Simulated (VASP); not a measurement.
Runs of VASP 6.6.1 on AlP. It takes space group Pm-3m (No. 221, cubic). Conventional cell: a = 3.559 Å, b = 3.559 Å, c = 3.559 Å, α = 90.00°, β = 90.00°, γ = 90.00°. Al (site symmetry m-3m) is surrounded by 8 P at 3.08 Å. P (site symmetry m-3m) has 8 Al at 3.08 Å as nearest neighbours. The cell was built by a generator and needn't be a form met in nature.

```tsv
level	potentials or basis	gap on the mesh (eV)	pressure (GPa)	relaxed volume (Å³/atom)
PW91	VASP PAW PBE potentials, release 64 (Al, P)	none	0.0	(b)
LDA	VASP PAW LDA potentials, release 64 (Al, P)	none	-0.1	14.52
rev-vdW-DF2	VASP PAW PBE potentials, release 64 (Al, P)	none	0.0	(a)
revPBE	VASP PAW PBE potentials, release 64 (Al, P)	none	-0.1	15.32
optB88-vdW	VASP PAW PBE potentials, release 64 (Al, P)	none	-0.1	15.58
```

Alike in all rows: task relaxation of cell and atoms; no spin polarisation; cell relaxed; k mesh 8 × 8 × 8; cutoff (eV) 600; smearing fermi-dirac 0.05 eV.

Question: Estimate the missing entries.

Answer: (a) 15.21; (b) 15.28.

Caveats: the volume moved by over 15 % at a fixed basis, so the end points are rough; the PAW data sets were made with another functional, which shifts forces and pressure a little (some runs).

A gap of «none» marks a metal or a gap under the smearing width.

Wall-clock times with 2 atoms in the input: LDA cell relaxation, 15 s; revPBE cell relaxation, 16 s; PW91 cell relaxation, 18 s; optB88-vdW cell relaxation, 84 s; rev-vdW-DF2 cell relaxation, 98 s. They ran on one MPI rank of Intel Xeon 6975P-C (Granite Rapids). Launch command: `mpirun -np 1 vasp_std > vasp.out`. This isn't a like-for-like benchmark. The hosts were shared, so the times are rough.
